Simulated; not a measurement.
NaTlS2 as one 4-atom ordering (P3m1) on the wurtzite lattice was relaxed with 5 functionals in a PAW code, cell and atoms free, the symmetry of the start kept (meshes: PBE 6×6×4, r2SCAN 6×6×4, PBEsol 6×6×4, LDA 6×6×4, HSE06 6×6×2). These are computed values for a spin-unpolarised cell that may be hypothetical; none is a measurement.

The PBE result:
```cif
data_structure
_symmetry_space_group_name_H-M 'P3m1'
_symmetry_Int_Tables_number 156
_cell_length_a 4.2976
_cell_length_b 4.2976
_cell_length_c 7.3853
_cell_angle_alpha 90.000
_cell_angle_beta 90.000
_cell_angle_gamma 120.000
_cell_volume 118.13
loop_
_atom_site_label
_atom_site_type_symbol
_atom_site_symmetry_multiplicity
_atom_site_Wyckoff_symbol
_atom_site_fract_x
_atom_site_fract_y
_atom_site_fract_z
_atom_site_occupancy
Na1 Na 1 b 0.33333 0.66667 0.98503 1
Tl1 Tl 1 c 0.66667 0.33333 0.52988 1
S1 S 1 b 0.33333 0.66667 0.37773 1
S2 S 1 c 0.66667 0.33333 0.85737 1
```

The symmetry is P3m1 (No. 156, trigonal); conventional cell a = 4.298 Å, c = 7.385 Å, 29.53 Å³ an atom. Around Na lie 4 S at 2.65–2.90 Å; around Tl lie 4 S at 2.42–2.72 Å; around S lie 3 Tl at 2.72 Å and 1 Na at 2.90 Å; around S lie 1 Tl at 2.42 Å and 3 Na at 2.65 Å.

**Question.** What lattice does r2SCAN give?

**Answer.** a = 4.231 Å, c = 7.336 Å; the volume differs by -3.7 % from PBE's. Na is surrounded by 4 S at 2.63–2.85 Å; Tl is surrounded by 4 S at 2.39–2.69 Å; S is surrounded by 3 Tl at 2.69 Å and 1 Na at 2.85 Å (further sites aren't listed).

**Question.** How does the cell change with PBEsol?

**Answer.** a = 4.208 Å, c = 7.332 Å; the volume differs by -4.8 % from PBE's. Na has 4 S at 2.62–2.85 Å; Tl has 4 S at 2.39–2.67 Å; S has 3 Tl at 2.67 Å and 1 Na at 2.85 Å (further sites aren't listed).

**Question.** Held at the r2SCAN cell, what mean stress do LDA and PBE find, and does its sign point to their own minimum?

**Answer.** Yes. LDA -1.93 GPa, and its relaxed volume is -5.6 % from r2SCAN's; PBE +1.27 GPa, and its relaxed volume is +3.9 % from r2SCAN's. Compression counts positive, so a positive stress asks for a larger cell.

Wall times with 4 atoms in the input: LDA single point, 24 s; PBE band structure, 34 s; PBEsol relaxation, 41 s; LDA relaxation, 51 s; PBE relaxation, 2.7 min; r2SCAN relaxation, 2.8 min; HSE06 relaxation, 12 min. They ran on 2 threads (processor not recorded). Launch command: `dft run input.yaml --threads 2 --pin off --max-ram 2211MiB --backend cpu --events-out ev --progress --plain --runs-dir out`. The times give a sense of scale, and aren't a controlled comparison. The program was a development build.
